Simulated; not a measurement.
# N on Ni(100): change of the work function, part 2 of 4

Aim: the work function of Ni(100) at several coverages of N (hollow site), and the dipole that each adsorbate carries.

Plane-wave DFT, PBE, built-in PAW.

So far, work function, upper face (eV): step 2 (the clean slab) 4.88.

**3. Adsorbate added, k-mesh 4×4×1, coverage 0.111 ML**

System of this step: Ni36N (N/Ni(100)). The cell holds 37 atoms: 36 Ni and 1 N. Cell: a = 7.467 Å, b = 7.467 Å, c = 24.203 Å, α = 90.0°, β = 90.0°, γ = 90.0°. Vacuum lies along c.

The clean slab as it ended is repeated in the plane and the adsorbate is set on one face; the cell's size fixes the coverage, and the k-mesh shrinks with it to keep the sampling density about even. Adsorbate and upper layers relax, since the dipole depends on the height.

Input file input.yaml:

```yaml
crystal:
  lattice:
    - [7.4670476094, 0.0, 0.0]
    - [0.0, 7.4670476094, 0.0]
    - [0.0, 0.0, 24.2033365698]
  atoms:
    - { symbol: Ni, position: [0.1666666667, 0.1666666667, 0.3718495578], spin: 0.76 }
    - { symbol: Ni, position: [0.0, 0.0, 0.4445668046], spin: 0.69 }
    - { symbol: Ni, position: [0.1666666667, 0.1666666667, 0.5181991719], spin: 0.7 }
    - { symbol: Ni, position: [0.0, 0.0, 0.5881677332], spin: 0.76 }
    - { symbol: Ni, position: [0.1666666667, 0.5, 0.3718495578], spin: 0.76 }
    - { symbol: Ni, position: [0.0, 0.3333333333, 0.4445668046], spin: 0.69 }
    - { symbol: Ni, position: [0.1666666667, 0.5, 0.5181991719], spin: 0.7 }
    - { symbol: Ni, position: [0.0, 0.3333333333, 0.5881677332], spin: 0.76 }
    - { symbol: Ni, position: [0.1666666667, 0.8333333333, 0.3718495578], spin: 0.76 }
    - { symbol: Ni, position: [0.0, 0.6666666667, 0.4445668046], spin: 0.69 }
    - { symbol: Ni, position: [0.1666666667, 0.8333333333, 0.5181991719], spin: 0.7 }
    - { symbol: Ni, position: [0.0, 0.6666666667, 0.5881677332], spin: 0.76 }
    - { symbol: Ni, position: [0.5, 0.1666666667, 0.3718495578], spin: 0.76 }
    - { symbol: Ni, position: [0.3333333333, 0.0, 0.4445668046], spin: 0.69 }
    - { symbol: Ni, position: [0.5, 0.1666666667, 0.5181991719], spin: 0.7 }
    - { symbol: Ni, position: [0.3333333333, 0.0, 0.5881677332], spin: 0.76 }
    - { symbol: Ni, position: [0.5, 0.5, 0.3718495578], spin: 0.76 }
    - { symbol: Ni, position: [0.3333333333, 0.3333333333, 0.4445668046], spin: 0.69 }
    - { symbol: Ni, position: [0.5, 0.5, 0.5181991719], spin: 0.7 }
    - { symbol: Ni, position: [0.3333333333, 0.3333333333, 0.5881677332], spin: 0.76 }
    - { symbol: Ni, position: [0.5, 0.8333333333, 0.3718495578], spin: 0.76 }
    - { symbol: Ni, position: [0.3333333333, 0.6666666667, 0.4445668046], spin: 0.69 }
    - { symbol: Ni, position: [0.5, 0.8333333333, 0.5181991719], spin: 0.7 }
    - { symbol: Ni, position: [0.3333333333, 0.6666666667, 0.5881677332], spin: 0.76 }
    - { symbol: Ni, position: [0.8333333333, 0.1666666667, 0.3718495578], spin: 0.76 }
    - { symbol: Ni, position: [0.6666666667, 0.0, 0.4445668046], spin: 0.69 }
    - { symbol: Ni, position: [0.8333333333, 0.1666666667, 0.5181991719], spin: 0.7 }
    - { symbol: Ni, position: [0.6666666667, 0.0, 0.5881677332], spin: 0.76 }
    - { symbol: Ni, position: [0.8333333333, 0.5, 0.3718495578], spin: 0.76 }
    - { symbol: Ni, position: [0.6666666667, 0.3333333333, 0.4445668046], spin: 0.69 }
    - { symbol: Ni, position: [0.8333333333, 0.5, 0.5181991719], spin: 0.7 }
    - { symbol: Ni, position: [0.6666666667, 0.3333333333, 0.5881677332], spin: 0.76 }
    - { symbol: Ni, position: [0.8333333333, 0.8333333333, 0.3718495578], spin: 0.76 }
    - { symbol: Ni, position: [0.6666666667, 0.6666666667, 0.4445668046], spin: 0.69 }
    - { symbol: Ni, position: [0.8333333333, 0.8333333333, 0.5181991719], spin: 0.7 }
    - { symbol: Ni, position: [0.6666666667, 0.6666666667, 0.5881677332], spin: 0.76 }
    - { symbol: "N", position: [0.1666666667, 0.1666666667, 0.6281504422] }
magnetization:
  spin_polarized: true
kpoints:
  mp_grid: { grid: [4, 4, 1] }
hamiltonian:
  xc: pbe
scf:
  occupations: { method: fermi_dirac, width: 0.1 }
  convergence: { dr2_threshold: 1.0e-08 }
efield:
  axis: 3
  dipole_correction: true
  ramp_position: 0.97
  ramp_width: 0.06
relax:
  f_tol: 0.02
  max_steps: 60
  constraints:
    - { sites: [0, 1, 4, 5, 8, 9, 12, 13, 16, 17, 20, 21, 24, 25, 28, 29, 32, 33] }
output:
  write_potential: true
  write_density: true
  volumetric_format: npy
```

Run with:

```console
$ dft run input.yaml --threads 4 --pin off --max-ram 16384MiB --backend cpu --events-out ev --progress --plain --runs-dir out
```

Numbers of over 12 decimals in the logs are rounded to 6 here.

Output:

```text
[...]
Crystal: 37 atoms, lattice volume = 1349.501 Å³
Basis set: ecut = 420 eV, 26473 PW (Γ), exchange–correlation on 100×100×324 points (8 copies of the dense FFT grid, shifted against one another)
Bands: 408, of which v1, the nominal top of the filled ones, is band 327 counted from 1 (326 counted from 0)
Symmetry: 8 space group operations
k-points: 6 of 16
[...]
Starting moments: Σ|m| = 26.19 μB on 36 of 37 sites
[...]
SCF iter   1: F=—  HF=-210565.253000 eV  |F-HF|=—  |Δ(HF+E_count)|=         —  Δρ=2.55e-2 (↑1.56e-2 ↓2.55e-2)  dr2=3.44e1  dr2_m=2.30e0  M=27.888 μB ∫|m|=29.068 μB  β_m=1.00  ethr=3.10e-3  p=0.000 e·Å  D=2.46e-7 V/Å  ΔV_dip=-0.00 eV  dr2_dipole=4.74e-1  V_vac-E_F(+/−)=7.15/7.15 eV  ⟨swp⟩=8.8  Hψ=23980  notcnv=0  defer=399
[...]
SCF iter  21: F=-210599.479242 eV  HF=-210599.479242 eV  |F-HF|=1.16e-10  |Δ(HF+E_count)|=   1.15e-8  Δρ=4.83e-7 (↑2.81e-7 ↓4.83e-7)  dr2=6.70e-9  dr2_m=2.46e-10  M=23.409 μB ∫|m|=26.515 μB  ethr=1.00e-12  p=-0.098 e·Å  D=-1.31e-2 V/Å  ΔV_dip=0.32 eV  dr2_dipole=6.69e-10  V_vac-E_F(+/−)=5.20/4.88 eV  ⟨swp⟩=6.2  Hψ=31134  notcnv=0
SCF 1 converged in 21 iterations: F = -210599.479242 eV  dr2 = 6.70e-9
[...]
relax step   1: F+E_penalty+E_count = -210599.47924152 eV  Δ(F+E_penalty+E_count) = +0.000e0 eV  max|allowed force component| = 2.713e0 eV/Å  Δτ_max = 0.0000 Å  (21 SCF iters, accepted)
[...]
SCF iter  14: F=-210599.793113 eV  HF=-210599.793113 eV  |F-HF|=9.34e-9  |Δ(HF+E_count)|=   2.94e-9  Δρ=6.35e-7 (↑3.93e-7 ↓6.35e-7)  dr2=9.30e-9  dr2_m=7.73e-10  M=23.251 μB ∫|m|=26.337 μB  ethr=1.19e-12  p=-0.079 e·Å  D=-1.06e-2 V/Å  ΔV_dip=0.26 eV  dr2_dipole=6.18e-11  V_vac-E_F(+/−)=5.14/4.88 eV  ⟨swp⟩=6.8  Hψ=33082  notcnv=0
SCF 2 converged in 14 iterations: F = -210599.793113 eV  dr2 = 9.30e-9
[...]
relax step   2: F+E_penalty+E_count = -210599.79311294 eV  Δ(F+E_penalty+E_count) = -3.139e-1 eV  max|allowed force component| = 2.059e0 eV/Å  Δτ_max = 0.0860 Å  (14 SCF iters, accepted)
SCF iter   1: F=—  HF=-210600.250538 eV  |F-HF|=—  |Δ(HF+E_count)|=         —  Δρ=4.35e-3 (↑4.35e-3 ↓3.81e-3)  dr2=4.00e-1  dr2_m=5.56e-2  M=22.908 μB ∫|m|=26.002 μB  β_m=1.00  ethr=4.86e-4  p=-0.079 e·Å  D=-1.06e-2 V/Å  ΔV_dip=0.26 eV  dr2_dipole=7.89e-3  V_vac-E_F(+/−)=5.13/4.87 eV  ⟨swp⟩=5.5  Hψ=13325  notcnv=0  defer=508
[...]
SCF iter  15: F=-210600.158286 eV  HF=-210600.158286 eV  |F-HF|=4.95e-10  |Δ(HF+E_count)|=   1.48e-9  Δρ=4.30e-7 (↑1.17e-7 ↓4.30e-7)  dr2=3.71e-9  dr2_m=3.78e-10  M=22.706 μB ∫|m|=25.742 μB  ethr=1.10e-12  p=-0.042 e·Å  D=-5.59e-3 V/Å  ΔV_dip=0.14 eV  dr2_dipole=1.03e-11  V_vac-E_F(+/−)=5.02/4.89 eV  ⟨swp⟩=6.4  Hψ=31446  notcnv=0
SCF 3 converged in 15 iterations: F = -210600.158286 eV  dr2 = 3.71e-9
relax step   3: F+E_penalty+E_count = -210600.15828616 eV  Δ(F+E_penalty+E_count) = -3.652e-1 eV  max|allowed force component| = 2.221e-1 eV/Å  Δτ_max = 0.1966 Å  (15 SCF iters, accepted)
[...]
relax step   4: F+E_penalty+E_count = -210600.18312910 eV  Δ(F+E_penalty+E_count) = -2.484e-2 eV  max|allowed force component| = 2.502e-1 eV/Å  Δτ_max = 0.0375 Å  (13 SCF iters, accepted)
[...]
relax step   5: F+E_penalty+E_count = -210600.20272186 eV  Δ(F+E_penalty+E_count) = -1.959e-2 eV  max|allowed force component| = 8.022e-2 eV/Å  Δτ_max = 0.1246 Å  (17 SCF iters, accepted)
[...]
relax step   6: F+E_penalty+E_count = -210600.20507438 eV  Δ(F+E_penalty+E_count) = -2.353e-3 eV  max|allowed force component| = 4.837e-2 eV/Å  Δτ_max = 0.0215 Å  (12 SCF iters, accepted)
SCF iter   1: F=—  HF=-210600.208879 eV  |F-HF|=—  |Δ(HF+E_count)|=         —  Δρ=6.76e-4 (↑6.46e-4 ↓6.76e-4)  dr2=9.27e-3  dr2_m=1.86e-3  M=22.517 μB ∫|m|=25.543 μB  β_m=1.00  ethr=1.89e-5  p=-0.032 e·Å  D=-4.23e-3 V/Å  ΔV_dip=0.10 eV  dr2_dipole=7.67e-4  V_vac-E_F(+/−)=4.99/4.89 eV  ⟨swp⟩=3.9  Hψ=9740  notcnv=0  defer=554
[...]
SCF iter  14: F=-210600.206232 eV  HF=-210600.206232 eV  |F-HF|=5.03e-9  |Δ(HF+E_count)|=   1.14e-8  Δρ=4.66e-7 (↑9.81e-8 ↓4.66e-7)  dr2=6.93e-9  dr2_m=5.30e-10  M=22.498 μB ∫|m|=25.519 μB  ethr=1.00e-12  p=-0.029 e·Å  D=-3.94e-3 V/Å  ΔV_dip=0.10 eV  dr2_dipole=7.81e-10  V_vac-E_F(+/−)=4.99/4.89 eV  ⟨swp⟩=6.5  Hψ=28540  notcnv=0
SCF 7 converged in 14 iterations: F = -210600.206232 eV  dr2 = 6.93e-9
relax step   7: F+E_penalty+E_count = -210600.20623185 eV  Δ(F+E_penalty+E_count) = -1.157e-3 eV  max|allowed force component| = 8.698e-3 eV/Å  Δτ_max = 0.0444 Å  (14 SCF iters, accepted)
NSCF: frozen V_eff on 6 k-points
[...]
SCF converged after 14 iterations
Magnetization: 22.4975 μB (337.7488 up, 315.2512 down)
Absolute magnetization: 25.5422 μB (∫|ρ↑−ρ↓|, with the PAW one-centre terms)
[...]
Per-site moments (μB) at R_I (Å): [(0.748202, 1.026719), (0.693293, 1.025179), (0.593737, 0.898462), (0.289666, 0.755559), (0.753873, 1.026719), (0.693293, 1.025179), (0.690576, 1.008953), (0.289666, 0.755559), (0.753873, 1.026719), (0.689964, 1.024294), (0.690576, 1.008953), (0.705473, 1.008239), (0.753873, 1.026719), (0.693293, 1.025179), (0.690576, 1.008953), (0.289666, 0.755559), (0.762531, 1.026719), (0.693293,  [...]
Free energy (F): -210600.206232 eV
[...]
Internal energy: -210598.085664 eV  (E = F + TS)
E sigma→0 (E₀):  -210599.145948 eV
Entropy (-TS):   -2.120568 eV (-57.313 meV/atom)
Fermi energy:    1.898332 eV
Dipole field:    D = -0.003957 V/Å  (p = -0.029511 e·Å, saw-weighted, corrected)
Work function:   Φ+ = 4.9880 eV   Φ− = 4.8922 eV
[...]
--- Forces (eV/Å), atoms counted from 1 ---
  atom   1  Ni    -0.00000000     0.00000000     0.31756185
  atom   2  Ni    -0.00971704    -0.00971704    -0.29979391
  atom   3  Ni    -0.00000000     0.00000000     0.00869783
  atom   4  Ni     0.00447744     0.00447744    -0.00238018
  atom   5  Ni     0.00000000     0.00561703     0.31505852
  atom   6  Ni    -0.00971704     0.00971704    -0.29979391
  atom   7  Ni     0.00000000     0.00120438     0.00251204
  atom   8  Ni     0.00447744    -0.00447744    -0.00238018
  atom   9  Ni     0.00000000    -0.00561703     0.31505852
  atom  10  Ni    -0.06956907     0.00000000    -0.34842782
  atom  11  Ni     0.00000000    -0.00120438     0.00251204
  atom  12  Ni     0.00087793     0.00000000     0.00474825
  atom  13  Ni     0.00561703     0.00000000     0.31505852
  atom  14  Ni     0.00971704    -0.00971704    -0.29979391
  atom  15  Ni     0.00120438     0.00000000     0.00251204
  atom  16  Ni    -0.00447744     0.00447744    -0.00238018
  atom  17  Ni    -0.00325304    -0.00325304     0.34355248
  atom  18  Ni     0.00971704     0.00971704    -0.29979391
  atom  19  Ni    -0.00010233    -0.00010233    -0.00114480
  atom  20  Ni    -0.00447744    -0.00447744    -0.00238018
  atom  21  Ni    -0.00325304     0.00325304     0.34355248
  atom  22  Ni     0.06956907     0.00000000    -0.34842782
  atom  23  Ni    -0.00010233     0.00010233    -0.00114480
  atom  24  Ni    -0.00087793     0.00000000     0.00474825
  atom  25  Ni    -0.00561703     0.00000000     0.31505852
  atom  26  Ni     0.00000000    -0.06956907    -0.34842782
  atom  27  Ni    -0.00120438     0.00000000     0.00251204
  atom  28  Ni     0.00000000     0.00087793     0.00474825
  atom  29  Ni     0.00325304    -0.00325304     0.34355248
  atom  30  Ni     0.00000000     0.06956907    -0.34842782
  atom  31  Ni     0.00010233    -0.00010233    -0.00114480
  atom  32  Ni     0.00000000    -0.00087793     0.00474825
  atom  33  Ni     0.00325304     0.00325304     0.34355248
  atom  34  Ni    -0.00000000     0.00000000    -0.36945530
  atom  35  Ni     0.00010233     0.00010233    -0.00114480
  atom  36  Ni    -0.00000000     0.00000000    -0.00656112
  atom  37  N      0.00000000     0.00000000    -0.00668471
  max |Σ_I F_I| component: 5.69e-5 eV/Å
--- Band table (eV; the first three rows and the last of 12) ---
  k-point 0 ↑: bands = [... 323 lower, 1.2303, 1.2376, 1.2963, 1.2963, 1.3054, 1.3068, 1.3287, 1.3329, ... 77 higher]
  k-point 1 ↑: bands = [... 323 lower, 1.2711, 1.2834, 1.2893, 1.3042, 1.3193, 1.3228, 1.3230, 1.3280, ... 77 higher]
  k-point 2 ↑: bands = [... 323 lower, 1.2725, 1.2892, 1.3030, 1.3050, 1.3236, 1.3726, 1.3843, 1.3853, ... 77 higher]
  k-point 5 ↓: bands = [... 323 lower, 2.0951, 2.1337, 2.1362, 2.1362, 2.1922, 2.1932, 2.2946, 2.2986, ... 77 higher]
--- Relaxed structure (7 steps of the walk, 7 accepted, 0 SCFs on fresh bases) ---
  F+E_penalty+E_count = -210600.20623185 eV   max|allowed force component| = 8.698e-3 eV/Å
  atoms:
    - { symbol: Ni, position: [0.166667, 0.166667, 0.3718495578] }
    - { symbol: Ni, position: [1.6666659794015235e-11, 1.6666659794015235e-11, 0.444567] }
    - { symbol: Ni, position: [0.166667, 0.166667, 0.517066] }
    - { symbol: Ni, position: [-0.00302839, -0.00302839, 0.591391] }
    - { symbol: Ni, position: [0.166667, 0.500000, 0.3718495578] }
    - { symbol: Ni, position: [1.6666659794015235e-11, 0.333333, 0.444567] }
    - { symbol: Ni, position: [0.166667, 0.502131, 0.517403] }
    - { symbol: Ni, position: [-0.00302839, 0.336362, 0.591391] }
    - { symbol: Ni, position: [0.166667, 0.833333, 0.3718495578] }
    - { symbol: Ni, position: [1.6666659794015235e-11, 0.666667, 0.444567] }
    - { symbol: Ni, position: [0.166667, 0.831203, 0.517403] }
    - { symbol: Ni, position: [0.000746434, 0.666667, 0.588225] }
    - { symbol: Ni, position: [0.500000, 0.166667, 0.3718495578] }
    - { symbol: Ni, position: [0.333333, 1.6666659794015235e-11, 0.444567] }
    - { symbol: Ni, position: [0.502131, 0.166667, 0.517403] }
    - { symbol: Ni, position: [0.336362, -0.00302839, 0.591391] }
    - { symbol: Ni, position: [0.500000, 0.500000, 0.3718495578] }
    - { symbol: Ni, position: [0.333333, 0.333333, 0.444567] }
    - { symbol: Ni, position: [0.499508, 0.499508, 0.518319] }
    - { symbol: Ni, position: [0.336362, 0.336362, 0.591391] }
    - { symbol: Ni, position: [0.500000, 0.833333, 0.3718495578] }
    - { symbol: Ni, position: [0.333333, 0.666667, 0.444567] }
    - { symbol: Ni, position: [0.499508, 0.833825, 0.518319] }
    - { symbol: Ni, position: [0.332587, 0.666667, 0.588225] }
    - { symbol: Ni, position: [0.833333, 0.166667, 0.3718495578] }
    - { symbol: Ni, position: [0.666667, 1.6666659794015235e-11, 0.444567] }
    - { symbol: Ni, position: [0.831203, 0.166667, 0.517403] }
    - { symbol: Ni, position: [0.666667, 0.000746434, 0.588225] }
    - { symbol: Ni, position: [0.833333, 0.500000, 0.3718495578] }
    - { symbol: Ni, position: [0.666667, 0.333333, 0.444567] }
    - { symbol: Ni, position: [0.833825, 0.499508, 0.518319] }
    - { symbol: Ni, position: [0.666667, 0.332587, 0.588225] }
    - { symbol: Ni, position: [0.833333, 0.833333, 0.3718495578] }
    - { symbol: Ni, position: [0.666667, 0.666667, 0.444567] }
    - { symbol: Ni, position: [0.833825, 0.833825, 0.518319] }
    - { symbol: Ni, position: [0.666667, 0.666667, 0.588095] }
    - { symbol: N, position: [0.166667, 0.166667, 0.607057] }
```

It took 59 min on 4 threads of Arm Neoverse V1, shared host; peak memory 11 GiB; 3.8 h of CPU time.

Step by step:

```tsv
step	energy less that of the first step (eV)	largest force component (eV/Å)
1	0.0000	2.7127
2	-0.3139	2.0593
3	-0.6790	0.2221
4	-0.7039	0.2502
5	-0.7235	0.0802
6	-0.7258	0.0484
7	-0.7270	0.0087
```

Forces are held to the 8 operations that the run works with; a distortion that breaks them can't arise in this run.

The atoms that moved most (Å):

```tsv
atom	dx	dy	dz	length
N37	0.000	0.000	-0.511	0.511
Ni4	-0.023	-0.023	0.078	0.084
Ni16	0.023	-0.023	0.078	0.084
Ni8	-0.023	0.023	0.078	0.084
Ni20	0.023	0.023	0.078	0.084
Ni3	0.000	0.000	-0.027	0.027
Ni27	-0.016	0.000	-0.019	0.025
Ni11	0.000	-0.016	-0.019	0.025
```

Final coordinates:

```
Ni N
1.0
     7.46705    0.00000    0.00000
     0.00000    7.46705    0.00000
     0.00000    0.00000   24.20334
Ni N
36 1
Direct
  0.16667 0.16667 0.37185
  0.00000 0.00000 0.44457
  0.16667 0.16667 0.51707
  0.99697 0.99697 0.59139
  0.16667 0.50000 0.37185
  0.00000 0.33333 0.44457
  0.16667 0.50213 0.51740
  0.99697 0.33636 0.59139
  0.16667 0.83333 0.37185
  0.00000 0.66667 0.44457
  0.16667 0.83120 0.51740
  0.00075 0.66667 0.58822
  0.50000 0.16667 0.37185
  0.33333 0.00000 0.44457
  0.50213 0.16667 0.51740
  0.33636 0.99697 0.59139
  0.50000 0.50000 0.37185
  0.33333 0.33333 0.44457
  0.49951 0.49951 0.51832
  0.33636 0.33636 0.59139
  0.50000 0.83333 0.37185
  0.33333 0.66667 0.44457
  0.49951 0.83382 0.51832
  0.33259 0.66667 0.58822
  0.83333 0.16667 0.37185
  0.66667 0.00000 0.44457
  0.83120 0.16667 0.51740
  0.66667 0.00075 0.58822
  0.83333 0.50000 0.37185
  0.66667 0.33333 0.44457
  0.83382 0.49951 0.51832
  0.66667 0.33259 0.58822
  0.83333 0.83333 0.37185
  0.66667 0.66667 0.44457
  0.83382 0.83382 0.51832
  0.66667 0.66667 0.58810
  0.16667 0.16667 0.60706
```

This step gave:

| Property | Result |
| --- | --- |
| energy at zero smearing | -210599.1459 eV |
| total moment | 22.50 μB |
| work function, upper face | 4.988 eV |
| work function, lower face | 4.892 eV |
| dipole along the normal | -0.02951 e·Å |
| step between the vacuum levels | 0.09580 eV |

Running mean over 1.76 Å of the planar mean; the ramp of the sawtooth is left out. The electron's electrostatic potential energy less the Fermi level by z:

```tsv
z (Å)	electron's electrostatic potential energy less the Fermi level (eV)
3	4.89
4	4.89
5	4.89
6	4.85
7	4.39
8	-1.71
9	-9.86
10	-10.3
11	-10.3
12	-10.3
13	-10.5
14	-10.8
15	-5.64
16	3.89
17	4.91
18	4.98
19	4.99
20	4.99
21	4.99
```

Site moment by element, in μB:

```tsv
element	atoms	mean	spread (r.m.s.)	least	largest
Ni	36	0.660	0.136	0.290	0.763
N	1	0.014	0.000	0.014	0.014
```

The atoms farthest from the mean of their element:

```tsv
atom	x, y, z (Å)	site moment (μB)
Ni4	-0.02, -0.02, 14.31	0.290
Ni16	2.51, -0.02, 14.31	0.290
Ni20	2.51, 2.51, 14.31	0.290
Ni8	-0.02, 2.51, 14.31	0.290
Ni17	3.73, 3.73, 9.00	0.763
Ni33	6.22, 6.22, 9.00	0.763
Ni21	3.73, 6.22, 9.00	0.763
Ni29	6.22, 3.73, 9.00	0.763
```

The relaxation took 7 steps and lowered the energy by 0.73 eV; the largest force on the free atoms ends at 0.0087 eV/Å.

The covered face has 4.99 eV, +0.11 eV against the clean one; the bare back face has moved by +0.01 eV, a measure of how thin the slab is.

(Part 2 of 4 ends here.)

[Logs are printed without paths, hosts, clocks, repeated set-up lines and the standing remarks that a program may print on its own settings, such as how far it seeks lower states.]

[Hosts, paths, dates, database ids (printed as entryN), source tags and the programs' standing remarks are cut or masked in the printed files.]

[Maps of the electrostatic potential energy from the program leave out the sawtooth potential of an applied field or a dipole correction, so their vacuum need not be flat; planar profiles and work functions include it.]
